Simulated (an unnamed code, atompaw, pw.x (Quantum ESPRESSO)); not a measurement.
## pw.x on sc Al: one setting changed

Potential: PAW, atompaw 4.2.0.5, PBEsol; core [Ne], reference 3s1 3p2; waves: 3s (bound): rc 2.70 bohr; 3s channel at 0.3 Ry: rc 2.70 bohr; 3p (bound): rc 2.70 bohr; 3p channel at 0.9 Ry: rc 2.70 bohr; 3d channel at -0.2 Ry: rc 2.60 bohr; local part: troulliermartins scheme with l = 3 at -0.5 Ry, radius 2.30 bohr; core correction: smooth core density matched at 2.20 bohr; augmentation: sinc compensation charge, radius 2.30 bohr; PAW radius 2.70 bohr; waves and projectors: custom polynom2 7 10 vanderbiltortho.

The reference run (k-mesh 12³, cutoffs 40/400 Ry, Fermi–Dirac 0.01 Ry, mixing_beta 0.4, conv_thr 1e-9, no spin) gives 0.63 GPa at 19.657 Å³/atom, where all-electron LAPW gives 0.19 GPa. This run, with its own iteration cap, changes ecutwfc to 5, a wrong or extreme entry chosen on purpose.

```
&control
  calculation='scf', prefix='x', pseudo_dir='./', outdir='./tmp', tstress=.true., disk_io='none'
/
&system
  ibrav=0, nat=1, ntyp=1, ecutwfc=5, ecutrho=400, nbnd=8,
  occupations='smearing', smearing='fd', degauss=0.01
/
&electrons
  conv_thr=1e-09, mixing_beta=0.4, electron_maxstep=70
/
ATOMIC_SPECIES
Al 1.0 Al.UPF
CELL_PARAMETERS angstrom
  2.69881063 0.00000000 0.00000000
  0.00000000 2.69881063 0.00000000
  0.00000000 0.00000000 2.69881063
ATOMIC_POSITIONS crystal
Al 0.0000 0.0000 0.0000
K_POINTS automatic
12 12 12 0 0 0
```

```bash
pw.x < Al.scf.in > Al.scf.out
```

Problem. How does the run end?

Solution. It converges in 8 iterations; the free energy moves by +410.4 meV/atom and the pressure by -3.65 GPa. The result is not a property of the crystal.

```
Message from routine setup:
     using ibrav=0 with symmetry is DISCOURAGED, use correct ibrav instead
     lattice parameter (alat)  =       5.1000  a.u.
     unit-cell volume          =     132.6520 (a.u.)^3
     number of electrons       =         3.00
     number of Kohn-Sham states=            8
     kinetic-energy cutoff     =       5.0000  Ry
     charge density cutoff     =     400.0000  Ry
     scf convergence threshold =      1.0E-09
     Exchange-correlation= SLA PW PSX PSC
     number of k points=    84  Fermi-Dirac smearing, width (Ry)=  0.0100
     iteration #  1     ecut=     5.00 Ry     beta= 0.40
     total energy              =     -38.46800570 Ry
     estimated scf accuracy    <       0.00088635 Ry
     iteration #  2     ecut=     5.00 Ry     beta= 0.40
     total energy              =     -38.46888371 Ry
     estimated scf accuracy    <       0.00032398 Ry
     iteration #  3     ecut=     5.00 Ry     beta= 0.40
     total energy              =     -38.46908755 Ry
     estimated scf accuracy    <       0.00000362 Ry
     [... 2 iterations left out ...]
     iteration #  6     ecut=     5.00 Ry     beta= 0.40
     total energy              =     -38.46890022 Ry
     estimated scf accuracy    <       0.00000011 Ry
     iteration #  7     ecut=     5.00 Ry     beta= 0.40
     total energy              =     -38.46890023 Ry
     estimated scf accuracy    <          2.6E-09 Ry
     iteration #  8     ecut=     5.00 Ry     beta= 0.40
     the Fermi energy is     5.8363 ev
!    total energy              =     -38.46890024 Ry
     estimated scf accuracy    <          1.7E-10 Ry
     smearing contrib. (-TS)   =      -0.00229381 Ry
     convergence has been achieved in   8 iterations
          total   stress  (Ry/bohr**3)                   (kbar)     P=      -30.14
     Message from routine punch:
     Nothing written, as per user request (disk_io='none')
```

The run took about 4.5 s on one core of a shared server CPU.

The version of Quantum ESPRESSO was 7.5.
